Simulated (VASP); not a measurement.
# Be: training a machine-learned force field on the fly

Be, Im-3m (no. 229), 36 atoms in the cell. PBE, on-the-fly training of a machine-learned force field; PAW potentials Be (PBE set).

Ensemble: NpT.

## Input

INCAR.step1:
```
SYSTEM = Be
ALGO = Fast ; EDIFF = 1E-5
ENCUT = 330 ; GGA = PE
IBRION = 0 ; ISIF = 3
ISMEAR = -1 ; ISYM = 0
KPAR = 8 ; LANGEVIN_GAMMA = 10
LANGEVIN_GAMMA_L = 10 ; LASPH = .TRUE.
LCHARG = .FALSE. ; LREAL = Auto
LWAVE = .FALSE. ; MDALGO = 3
ML_LMLFF = .TRUE. ; ML_MODE = train
NELM = 60 ; NSW = 2500
PMASS = 100 ; POTIM = 1.0
PREC = Normal ; RANDOM_SEED = 782257 0 0
SIGMA = 0.121 ; TEBEG = 421
TEEND = 1825
```

INCAR.step2, as INCAR.step1 but for:
```
- NSW = 2500
- TEBEG = 421
- TEEND = 1825
+ NSW = 1250
+ TEBEG = 2964
+ TEEND = 2964
```

INCAR.step3, as INCAR.step2 but for:
```
- NSW = 1250
- TEEND = 2964
+ NSW = 2500
+ TEEND = 1482
```

INCAR.step4:
```
SYSTEM = Be
ALGO = Fast ; EDIFF = 1E-5
ENCUT = 330 ; GGA = PE
ISMEAR = -1 ; ISYM = 0
KPAR = 8 ; LASPH = .TRUE.
LCHARG = .FALSE. ; LREAL = Auto
LWAVE = .FALSE. ; ML_LMLFF = .TRUE.
ML_MODE = refit ; NELM = 60
PREC = Normal ; SIGMA = 0.121
```

KPOINTS:
```
k-points
0
Gamma
  3 3 2
```

ICONST:
```
LA 1 2 0
LA 1 3 0
LA 2 3 0
LR 1 0
LR 2 0
LR 3 0
S 1 0 0 0 0 0 0
S 0 1 0 0 0 0 0
S 0 0 1 0 0 0 0
S 0 0 0 1 -1 0 0
S 0 0 0 1.3333333 0 -1 0
```

POSCAR.step1:
```
Be
1.0
   -3.7593628539      3.7593628539      3.7593628539
    3.7593628539     -3.7593628539      3.7593628539
    5.0124838052      5.0124838052     -5.0124838052
Be
36
Direct
    0.0000000000      0.0000000000      0.0000000000
    0.0000000000      0.0000000000      0.2500000000
    0.0000000000      0.0000000000      0.5000000000
    0.0000000000      0.0000000000      0.7500000000
    0.0000000000      0.3333333333      0.0000000000
    0.0000000000      0.3333333333      0.2500000000
    0.0000000000      0.3333333333      0.5000000000
    0.0000000000      0.3333333333      0.7500000000
    0.0000000000      0.6666666667      0.0000000000
    0.0000000000      0.6666666667      0.2500000000
    0.0000000000      0.6666666667      0.5000000000
    0.0000000000      0.6666666667      0.7500000000
    0.3333333333      0.0000000000      0.0000000000
    0.3333333333      0.0000000000      0.2500000000
    0.3333333333      0.0000000000      0.5000000000
    0.3333333333      0.0000000000      0.7500000000
    0.3333333333      0.3333333333      0.0000000000
    0.3333333333      0.3333333333      0.2500000000
    0.3333333333      0.3333333333      0.5000000000
    0.3333333333      0.3333333333      0.7500000000
    0.3333333333      0.6666666667      0.0000000000
    0.3333333333      0.6666666667      0.2500000000
    0.3333333333      0.6666666667      0.5000000000
    0.3333333333      0.6666666667      0.7500000000
    0.6666666667      0.0000000000      0.0000000000
    0.6666666667      0.0000000000      0.2500000000
    0.6666666667      0.0000000000      0.5000000000
    0.6666666667      0.0000000000      0.7500000000
    0.6666666667      0.3333333333      0.0000000000
    0.6666666667      0.3333333333      0.2500000000
    0.6666666667      0.3333333333      0.5000000000
    0.6666666667      0.3333333333      0.7500000000
    0.6666666667      0.6666666667      0.0000000000
    0.6666666667      0.6666666667      0.2500000000
    0.6666666667      0.6666666667      0.5000000000
    0.6666666667      0.6666666667      0.7500000000
```

Commands (each step's output is kept before the next begins):
```
cat potpaw_PBE.64/Be/POTCAR > POTCAR
cp INCAR.step1 INCAR
cp POSCAR.step1 POSCAR
mpirun -np 8 vasp_std > vasp.out
cp ML_ABN ../ML_AB1
cp ML_ABN ML_AB
cp INCAR.step2 INCAR
mpirun -np 8 vasp_std > vasp.out
cp ML_ABN ../ML_AB1
cp CONTCAR POSCAR
cp ML_ABN ML_AB
cp INCAR.step3 INCAR
mpirun -np 8 vasp_std > vasp.out
cp ML_ABN ../ML_AB1
cp ML_FFN ../ML_FFB
cp ML_ABN ML_AB
cp INCAR.step4 INCAR
mpirun -np 8 vasp_std > vasp.out
cp ML_FFN ../ML_FF
```

## Result

- Force error on the training data (eV/Å): 0.0863
- Energy error on the training data (eV/atom): 0.00903
- Steps with first-principles forces: 218
- Steps in all: 6250

Stages of the training:

| From (K) | To (K) | Steps | With first-principles forces | Force error (eV/Å) |
|---|---|---|---|---|
| 421 | 1825 | 2500 | 55 | 0.0530 |
| 2964 | 2964 | 1250 | 125 | 0.0839 |
| 2964 | 1482 | 2500 | 38 | 0.0872 |

ICONST holds the cell's shape from the second stage on; the first runs without it.

The force field was trained in 6250 steps, 218 of them with a first-principles calculation.

Limits: the cell is only 5.3 Å across, so each atom moves in step with near copies of itself.

VASP 6.6.1 took 4142 s on 8 cores (Intel Xeon Platinum 8259CL @ 2.50GHz (Skylake/Cascade Lake)), a shared host.
